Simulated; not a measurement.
Geometry optimisation: input, command and trajectory.

```yaml
crystal:
  lattice:
    - [0.0, 2.6073967447, 2.6073967447]
    - [2.6073967447, 0.0, 2.6073967447]
    - [2.6073967447, 2.6073967447, 0.0]
  atoms:
    - { symbol: Ti, position: [0.5, 0.5, 0.5] }
    - { symbol: Ta, position: [0.0, 0.0, 0.0] }
basis:
  ecutwfc: 420
kpoints:
  mp_grid: { grid: [6, 6, 6] }
hamiltonian:
  xc: pbe
scf:
  occupations: { method: gaussian, width: 0.1 }
  lower_state_search: "off"
output:
  forces: true
  stress: true
  eigenvalues: true
relax:
  adjacent_minimum: "off"
  f_tol: 0.04
  max_steps: 70
  cell: { stress_tol: 0.4 }
```

```bash
dft run input.yaml --threads 1 --pin off --max-ram 2560MiB --backend cpu --events-out ev --progress --plain --runs-dir out
```

Theory: DFT PBE, scalar-relativistic, plane waves, PAW.

Of 4 frames 4 are shown, positions in Å and forces in eV/Å; the SCF threshold varies from step to step. Steps run on the plane waves of an earlier cell, with a Pulay correction in the pressure. The basis is chosen afresh for the last frame, the zero of the energies, and at times for earlier ones too; energy and pressure step there, also at an unchanged geometry.

```xyz
2
Lattice="0.0000 2.6074 2.6074 2.6074 0.0000 2.6074 2.6074 2.6074 0.0000" Properties=species:S:1:pos:R:3:forces:R:3 pbc="T T T" step=1 free_energy_over_end_meV_per_atom=52.51 pressure_GPa=10.98
Ti    2.6074    2.6074    2.6074    0.0000    0.0000    0.0000
Ta    0.0000    0.0000    0.0000    0.0000    0.0000    0.0000
2
Lattice="0.0000 2.7153 2.7153 2.7153 0.0000 2.7153 2.7153 2.7153 0.0000" Properties=species:S:1:pos:R:3:forces:R:3 pbc="T T T" step=2 free_energy_over_end_meV_per_atom=8.42 pressure_GPa=-3.63
Ti    2.7153    2.7153    2.7153    0.0000    0.0000    0.0000
Ta    0.0000    0.0000    0.0000    0.0000    0.0000    0.0000
2
Lattice="0.0000 2.6868 2.6868 2.6868 0.0000 2.6868 2.6868 2.6868 0.0000" Properties=species:S:1:pos:R:3:forces:R:3 pbc="T T T" step=3 free_energy_over_end_meV_per_atom=0.49 pressure_GPa=-0.30
Ti    2.6868    2.6868    2.6868    0.0000    0.0000    0.0000
Ta    0.0000    0.0000    0.0000    0.0000    0.0000    0.0000
2
Lattice="0.0000 2.6868 2.6868 2.6868 0.0000 2.6868 2.6868 2.6868 0.0000" Properties=species:S:1:pos:R:3:forces:R:3 pbc="T T T" step=4 free_energy_over_end_meV_per_atom=0.00 pressure_GPa=-0.28
Ti    2.6868    2.6868    2.6868    0.0000    0.0000    0.0000
Ta    0.0000    0.0000    0.0000    0.0000    0.0000    0.0000
```

The start puts this composition into another compound's structure type, which needn't suit it. At the end the space group is Fm-3m (tolerance 0.05 Å).

The run took 3.8 s on 1 thread of Intel(R) Xeon(R) 6975P-C (Granite Rapids), on a shared host, peak memory 0.34 GiB.

The k mesh is coarse. Spin–orbit coupling is left out, which can shift energies with elements as heavy as these.